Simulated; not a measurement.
# Is this HoSi2 structure a true minimum?

The cell was found from a structure generator's guess, not taken from experiment.

Level of theory: DFT PBE, scalar-relativistic, plane waves, PAW, and for the lanthanide a 4f-in-core norm-conserving potential. Settings: cutoff 690 eV, Γ-centred mesh 12×12×12 on the computed 3-atom cell, Gaussian smearing of 0.10 eV; no spin polarisation.

The cell below (3 atoms, space group R-3m (No. 166)) is relaxed within its symmetry.

```xyz
3
Lattice="1.8811 1.0861 5.0480 -1.8811 1.0861 5.0480 0.0000 -2.1722 5.0480" Properties=species:S:1:pos:R:3 pbc="T T T"
Ho    0.0000    0.0000    0.0000
Si    0.0000    0.0000    3.0355
Si    0.0000    0.0000   12.1084
```

For the test a repeat of it with 6 atoms (edges 3.76, 5.50, 6.52 Å) was strained at random (σ = 1.5 % a component), the atoms were moved at random (σ = 0.10 Å), and all was relaxed again on a coarse 6×6×4 mesh (in the run’s order of axes) with 0.20 eV smearing, with no symmetry imposed.

Problem. Does it come back?

Solution. It returns, within 1 meV/atom of the unmoved cell on that mesh and with the same symmetry when read at 0.1 Å. No instability shows in this cell; modes of other wave vectors, which need another repeat, aren't tested.

The lanthanide is trivalent by construction, without f bands, f moments or other valences.

Wall time of the runs, where recorded: PBE single point (6 atoms), 9.7 s; PBE cell relaxation (2 runs, 3 to 6 atoms), 42 s to 1.8 min each. They ran on one thread of Intel Xeon 6975P-C (Granite Rapids). Launch command: `dft run input.yaml --threads 1 --pin off --max-ram 2816MiB --backend cpu --events-out ev --progress --plain --runs-dir out`. Each time covers all that its run computed. The hosts were shared, and the program was a development build.
